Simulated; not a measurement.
Relaxing CdCl$_{2}$ in the fluorite type

First guess:

```
CELL_PARAMETERS angstrom
0.00000 2.95064 2.95064
2.95064 0.00000 2.95064
2.95064 2.95064 0.00000
ATOMIC_POSITIONS crystal
Cd 0.00000 0.00000 0.00000
Cl 0.25000 0.25000 0.25000
Cl 0.75000 0.75000 0.75000
```

Method: DFT, PBE, PAW with the program's default frozen-core files, scalar-relativistic.

Cell and atoms relax within the symmetry of the start on a 11×11×11 k mesh with 0.03 eV Fermi–Dirac smearing.

The start is built from a prototype, known or not as a phase of this compound; the cutoff is 420 eV.

Problem. What is the pressure of the first guess?

Solution. 35.6 GPa.

Problem. What does it relax to?

Solution. a = 6.587 Å, b = 6.587 Å, c = 6.587 Å, α = 90.00°, β = 90.00°, γ = 90.00° (conventional cell), 23.82 Å³ per atom:
```cif
data_structure
_symmetry_space_group_name_H-M 'Fm-3m'
_symmetry_Int_Tables_number 225
_cell_length_a 6.5872
_cell_length_b 6.5872
_cell_length_c 6.5872
_cell_angle_alpha 90.000
_cell_angle_beta 90.000
_cell_angle_gamma 90.000
_cell_volume 285.83
loop_
_atom_site_label
_atom_site_type_symbol
_atom_site_symmetry_multiplicity
_atom_site_Wyckoff_symbol
_atom_site_fract_x
_atom_site_fract_y
_atom_site_fract_z
_atom_site_occupancy
Cd1 Cd 4 a 0.00000 0.00000 0.00000 1
Cl1 Cl 8 c 0.25000 0.75000 0.75000 1
```

Problem. How much energy does the relaxation release?

Solution. 543 meV/atom.

Cost: the run behind this (3 atoms in its input) took 24 s of wall time on one thread (processor not recorded). The program was a development build.
